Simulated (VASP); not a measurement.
A run of VASP 6.6.1 is set up as follows.

The input INCAR:

```
ALGO = Fast ; EDIFF = 1E-6
ENCUT = 520 ; GGA = PE
ISIF = 2 ; ISMEAR = -1
LASPH = T ; LCHARG = F
LREAL = Auto ; LWAVE = F
NBANDS = 46 ; NELM = 100
PREC = Accurate ; SIGMA = 0.02
```

File KPOINTS:

```
k-points
0
Gamma
  2 2 2
```

File POSCAR:

```
BeTe
1.0
    6.7301189675      0.0000000000      0.0000000000
    0.0000000000      6.7301189675      0.0000000000
    0.0000000000      0.0000000000      6.7301189675
Be Te
8 8
Direct
    0.0224007927      0.0094038457      0.0022917871
    0.0197635437     -0.0350293956      0.5060201783
    0.0217526615      0.5348279900     -0.0017302814
    0.0305675131      0.5261363160      0.5078106370
    0.5142803592      0.0119513489     -0.0382128460
    0.4703214037      0.0004898873      0.5233947597
    0.5033194831      0.4902182288      0.0038566926
    0.5144014566      0.5046916728      0.5105609599
    0.2574767264      0.2565935325      0.2413927611
    0.2457424613      0.2431472620      0.7475890136
    0.2466830093      0.7539325864      0.2572615742
    0.2446485728      0.7454055455      0.7589216513
    0.7460964694      0.2512787676      0.2448842298
    0.7472156175      0.2530302968      0.7621900927
    0.7538074772      0.7491516902      0.2436023803
    0.7464933420      0.7466288522      0.7465570853
```

Potentials or basis: VASP PAW PBE potentials, release 64 (Be, Te).

The run is started by

```sh
$ cat potpaw_PBE.64/Be/POTCAR potpaw_PBE.64/Te/POTCAR > POTCAR
$ mpirun -np 1 vasp_std > vasp.out
```

Q: Estimate the pressure.

A: -0.7 GPa.

Q: Predict the largest force.

A: 1.020 eV/Å.

Stress tensor (GPa, compression positive):
```
-0.65  0.26  0.05
 0.26 -0.53 -0.21
 0.05 -0.21 -0.96
```

Caveat: the k mesh is coarse (spacing up to 0.47 Å⁻¹), so the values aren't converged; forces of over 1 eV/Å show positions far from the minimum, so gaps and moduli don't describe the material at rest. The run has no spin-orbit coupling, so splittings on Te are missing.

The PBE single point behind this (16 atoms in its input) took 83 s (wall time) on one MPI rank of Intel Xeon 6975P-C (Granite Rapids). The host was shared with other jobs, which can slow a run.
